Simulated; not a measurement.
# TiClO, relaxation

Launch command:

```bash
dft run input.yaml --threads 2 --pin off --max-ram 4096MiB --backend cpu --events-out ev --progress --plain --runs-dir out
```

Input:

```yaml
crystal:
  lattice:
    - [3.898465, 0.029231, 0.046425]
    - [0.026069, 3.434344, -0.025714]
    - [0.098363, -0.061091, 8.485443]
  atoms:
    - { symbol: Ti, position: [0.999748, 0.469783, 0.114864] }
    - { symbol: Ti, position: [0.514782, 0.96562, 0.87851] }
    - { symbol: Cl, position: [0.978915, 0.003423, 0.296555] }
    - { symbol: Cl, position: [0.426839, 0.495431, 0.708951] }
    - { symbol: O, position: [0.964312, 0.986713, 0.946745] }
    - { symbol: O, position: [0.487613, 0.542867, 0.053872] }
kpoints:
  mp_grid: { grid: [5, 5, 2], shift: [0.0, 0.5, 0.0] }
magnetization:
  spin_polarized: true
scf:
  occupations: { method: fermi_dirac }
  lower_state_search: "off"
hamiltonian:
  pseudopotentials: { kind: paw }
  xc: pbe
  hubbard:
    projectors: all-electron-ortho-atomic
    sites: [{ species: Ti, l: d, u_eff: 5.92 }]
basis:
  ecutwfc: 420
  fft_grid_basis: typed
relax:
  max_steps: 60
  f_tol: 0.03
output:
  forces: true
  stress: true
  eigenvalues: true
  bader: false
  populations: true
  elf: true
  write_potential: true
  volumetric_format: npy
  dos:
    e_range: [-12, 8]
    de: 0.05
    projected: { site_lists: { Cl: [Cl], O: [O], Ti: [Ti] } }
checkpoint:
  read: saved_state
```

Origin of the cell: a strained cell with displaced atoms, so it need not be a known compound.

The smearing width isn't typed, so it takes its default of 0.1 eV.

The saved state is a converged single point of the same cell, with its larger moments on Ti1 up, Ti2 up.

Steps:

```csv
step,ΔF (meV/atom),max force component (eV/Å),SCF iterations,step was
1,0.0,3.431,7,accepted
2,-156.0,1.169,12,accepted
3,-190.1,0.105,12,accepted
4,-190.6,0.156,19,accepted
5,-190.8,0.006,5,accepted
6,-190.8,0.006,6,accepted
```

The starting structure.

Space group P1 (No. 1); the run's cell has a = 3.899 Å, b = 3.435 Å, c = 8.486 Å, α = 90.84°, β = 88.66°, γ = 89.14°. Shortest distances: O–Ti 1.86 Å, Cl–Ti 2.18 Å, O–O 2.58 Å, Cl–O 2.94 Å, Ti–Ti 3.26 Å, Cl–Cl 3.43 Å.

After:

Space group P-1 (No. 2); the run's cell has a = 3.899 Å, b = 3.435 Å, c = 8.486 Å, α = 90.84°, β = 88.66°, γ = 89.14°. Shortest distances: O–Ti 2.02 Å, Cl–Ti 2.46 Å, O–O 2.71 Å, Cl–O 3.15 Å, Ti–Ti 3.22 Å, Cl–Cl 3.43 Å.

```xyz
6
Lattice="3.8985 0.0292 0.0464 0.0261 3.4343 -0.0257 0.0984 -0.0611 8.4854" Properties=species:S:1:pos:R:3 pbc="T T T"
Ti    3.8175    1.7318    0.9944
Ti    2.0018    3.3599    7.5190
Cl    3.7954    0.0267    2.7678
Cl    1.9963    1.6305    5.7714
O     3.9443    3.3780    8.0799
O     1.8749    1.7137    0.4335
```

```
Free energy lowered by                                  : 190.8 meV/atom
Final pressure                                          : 0.98 GPa
Relaxation steps listed                                 : 6
Site moments at the end (small spheres, which read low) : Ti1 +0.7, Ti2 +0.7 μB
Total moment                                            : 2.00 μB
```

Caveats: the SCF threshold is looser than advised for a stress; the magnetic state was chosen at the start cell and may not be the lowest after relaxing.

The run took 4.2 min on 2 threads of Arm Neoverse N1, with other jobs on the host, peak memory 0.5 GiB, from a saved density.
